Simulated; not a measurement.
All numbers below come from an electronic-structure code, DFT PBE, scalar-relativistic, plane waves, PAW. All cells share a 420 eV cutoff and Γ-centred k meshes spaced at most about 0.3 Å⁻¹ (about 0.25 or finer for metals, 2π included). No spin polarisation in the final relaxations.

Temperature and zero-point effects are left out.

Two forms of TaAl5N6 were relaxed alike.

A.

```
CELL_PARAMETERS angstrom
2.86728 0.00000 0.00000
-1.43364 2.48314 0.00000
0.00000 0.00000 15.83853
ATOMIC_POSITIONS crystal
Ta 0.33333 0.66667 0.50000
Al 0.33333 0.66667 0.67370
Al 0.33333 0.66667 0.83695
Al 0.33333 0.66667 0.00000
Al 0.33333 0.66667 0.16305
Al 0.33333 0.66667 0.32630
N 0.00000 0.00000 0.59193
N 0.00000 0.00000 0.75413
N 0.00000 0.00000 0.91804
N 0.00000 0.00000 0.08196
N 0.00000 0.00000 0.24587
N 0.00000 0.00000 0.40807
```

B.

```
CELL_PARAMETERS angstrom
2.87097 0.00000 0.00000
-1.43549 2.48633 0.00000
0.00000 0.00000 15.16391
ATOMIC_POSITIONS crystal
Ta 0.00000 0.00000 0.50000
Al 0.00000 0.00000 0.83891
Al 0.00000 0.00000 0.16109
Al 0.00000 0.00000 0.00000
Al 0.00000 0.00000 0.32230
Al 0.00000 0.00000 0.67770
N 0.33333 0.66667 0.91948
N 0.33333 0.66667 0.24149
N 0.33333 0.66667 0.60058
N 0.66667 0.33333 0.08052
N 0.66667 0.33333 0.39942
N 0.66667 0.33333 0.75851
```

Problem. Which is lower in energy, and by how much?

Solution. B is lower, by 0.35 eV/atom. A has Ta and Al ordered on tungsten carbide sites, space group P-6m2 (No. 187), 9.4 Å³/atom and no gap on its mesh; B has space group P-3m1 (No. 164), 9.0 Å³/atom and no gap. The denser one is the lower, and pressure would at first widen the difference. In A, Ta is surrounded by 6 N at 2.20 Å, 2 Al at 2.75 Å and 6 Ta at 2.87 Å; around Al on a site of symmetry 3m lie 6 N at 2.09–2.10 Å, 1 Al at 2.59 Å and 1 Ta at 2.75 Å; around N on its first site lie 3 Al at 2.10 Å and 3 Ta at 2.20 Å; 4 more sites not described. In B, Ta has 6 N at 2.25 Å, 2 Al at 2.69 Å and 6 Ta at 2.87 Å; around Al on a site of symmetry 3m lie 6 N at 2.06 Å; around N on its first site lie 6 Al at 2.06 Å; 4 more sites not described. Both come from invented guesses. A third cell relaxed alike, in P4/mmm, lies 26 meV/atom below the lower of the two.

Spin–orbit coupling, which can matter for Ta, is left out. The zero gap of P-6m2 may come from the functional, which often closes small gaps, or the cell may be a true semimetal. Cells relaxed within their symmetry can be saddle points.

Timing: 3 of the runs behind this (PBE cell relaxation; inputs of 12 atoms) needed 89 s to 5.1 min of wall time each, on one thread of Arm Neoverse V2. Launch command: `dft run input.yaml --threads 1 --pin off --max-ram 2560MiB --backend cpu --events-out ev --progress --plain --runs-dir out`. The hosts were shared, so the times are rough. The program was a development build.
